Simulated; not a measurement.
**Calculated 17O NMR of the central transition for Na₂TiSi₄O₁₁**

Cell: an entry of the Crystallography Open Database (COD) whose atoms were relaxed with PBE, the cell held.

```cif
data_Na2TiSi4O11
_symmetry_space_group_name_H-M 'I4/m'
_symmetry_Int_Tables_number 87
_cell_length_a 10.7269
_cell_length_b 10.7269
_cell_length_c 7.9476
_cell_angle_alpha 90.000
_cell_angle_beta 90.000
_cell_angle_gamma 90.000
loop_
_atom_site_label
_atom_site_type_symbol
_atom_site_symmetry_multiplicity
_atom_site_Wyckoff_symbol
_atom_site_fract_x
_atom_site_fract_y
_atom_site_fract_z
Na Na 8 h 0.1832 0.8680 0.5000
Ti Ti 4 e 0.0000 0.0000 0.7592
Si Si 16 i 0.0142 0.6915 0.8096
O15 O 2 a 0.0000 0.0000 0.0000
O16 O 2 b 0.0000 0.0000 0.5000
O17 O 8 h 0.4566 0.1950 0.5000
O21 O 16 i 0.0566 0.8236 0.7365
O29 O 16 i 0.1344 0.5957 0.8130
```

One atom of each set is listed; the run and its k-mesh use a cell of 36 atoms with edges of 8.56, 8.56, 8.56 Å.

Method: Kohn–Sham DFT, r2SCAN, plane waves and PAW, scalar-relativistic, 500 eV cutoff, Γ-centred 4×4×4 k-points, Fermi–Dirac smearing 0.02 eV.

17O has I = 5/2 and Q = -25.58 mb (Pyykkö 2018); at 7.05 T its Larmor frequency is ν₀ = 40.7 MHz. Only the quadrupole interaction is simulated: positions count from each site's isotropic chemical shift, and J coupling is left out, as are shift anisotropy and dipolar coupling, which fast spinning averages.

(1) Simulate the second-order pattern (fast magic-angle spinning, Gaussian broadening 0.4 kHz) of site O29 (2 Si at 1.65 Å, angle 137°; also 1 Na at 2.49 Å).

## Answers

(1) The calculation gives C_Q = -5.29 MHz and η = 0.40, so ν_Q = 0.793 MHz and the centre of gravity lies at -107 ppm (-4.34 kHz).

| offset (kHz) | height |
| --- | --- |
| -11.03 | 0 |
| -10.55 | 5 |
| -10.07 | 9 |
| -9.59 | 9 |
| -9.11 | 9 |
| -8.63 | 10 |
| -8.14 | 15 |
| -7.66 | 33 |
| -7.18 | 39 |
| -6.70 | 46 |
| -6.22 | 68 |
| -5.74 | 99 |
| -5.26 | 76 |
| -4.78 | 68 |
| -4.30 | 68 |
| -3.81 | 71 |
| -3.33 | 84 |
| -2.85 | 100 |
| -2.37 | 76 |
| -1.89 | 62 |
| -1.41 | 55 |
| -0.93 | 48 |
| -0.45 | 18 |
| 0.03 | 0 |

At O29 V_zz runs parallel to the line that joins its two neighbours (within 1°).

At this cell the principal stresses reach 5 GPa in size with r2SCAN, which can matter for small gradients. The largest force is 0.3 eV/Å, so the atoms aren't at the calculated equilibrium and relaxing them would move these values.

Hardware: 1 thread of Intel Xeon 6975P-C (Granite Rapids) (x86_64; 16 cores open to the job, memory cap 3.0 GiB, no GPU), a shared host with a load of 0.4 a core. Wall time 1.8 min, CPU time 1.8 min, peak memory 2.4 GiB.
